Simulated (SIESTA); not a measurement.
Sc2C under changes of volume

One of the cells (19.647 Å³/atom); the others are scaled copies at fixed shape and fractional positions:

```
Sc C
1.0
     3.13742    0.00000    0.00000
    -1.56871    2.71708    0.00000
     0.00000    0.00000    6.91432
Sc C
2 1
Direct
  0.00000 0.00000 0.69956
  0.00000 0.00000 0.30044
  0.00000 0.00000 0.00000
```

The cell was built by a generator and needn't be a form met in nature.

| Item | Value |
| --- | --- |
| Program | SIESTA 5.4.2 |
| Functional | LDA |
| Potentials or basis | PseudoDojo 0.4 standard (LDA files) |
| Basis | SZP (energy shift 0.002 Ry) |
| Grid cutoff | 800 Ry |
| Energy shift | 0.002 Ry |
| k mesh | 7 × 7 × 3 |
| Occupations | fermi-dirac, width 0.05 eV |
| Spin | no spin polarisation |

```tsv
volume (Å³/atom)	energy over the lowest point (meV/atom)	pressure (GPa)	largest force (eV/Å)
18.468	16.52	4.9	0.557
18.861	?	?	?
19.254	1.56	1.5	0.182
19.647	0.00	0.0	0.015
20.040	1.96	-1.4	0.141
20.433	7.13	-2.7	0.286
20.826	15.23	-3.8	0.423
```

Task: What does the run at 18.861 Å³/atom give?

Result: Energy over the lowest point 6.94 meV/atom; pressure 3.1 GPa; largest force 0.362 eV/Å.

Worked out: A Birch-Murnaghan fit of order 3 (a polynomial in V^(-2/3)) to the other rows has its minimum at 19.62 Å³/atom with B0 = V·E''(V) = 72 GPa and B' = 3.4 at fixed shape and positions, which overstates the stiffness. It gives 6.94 meV/atom at 18.861 Å³/atom, against the run's 6.94, and -dE/dV = 3.0 GPa, against 3.1.

Energies are extrapolated to zero smearing.

Caveats: the basis of atomic orbitals isn't converged, which shifts pressures, moduli and gaps.

Cost: 7 timed runs behind this (LDA single point; inputs of 3 atoms) took 65 to 72 s of wall time each (median 68 s), on one thread of Arm Neoverse V2. Launch command of the longest: `siesta < Sc2C.fdf > Sc2C.out 2>&1`. The hosts were shared with other jobs.
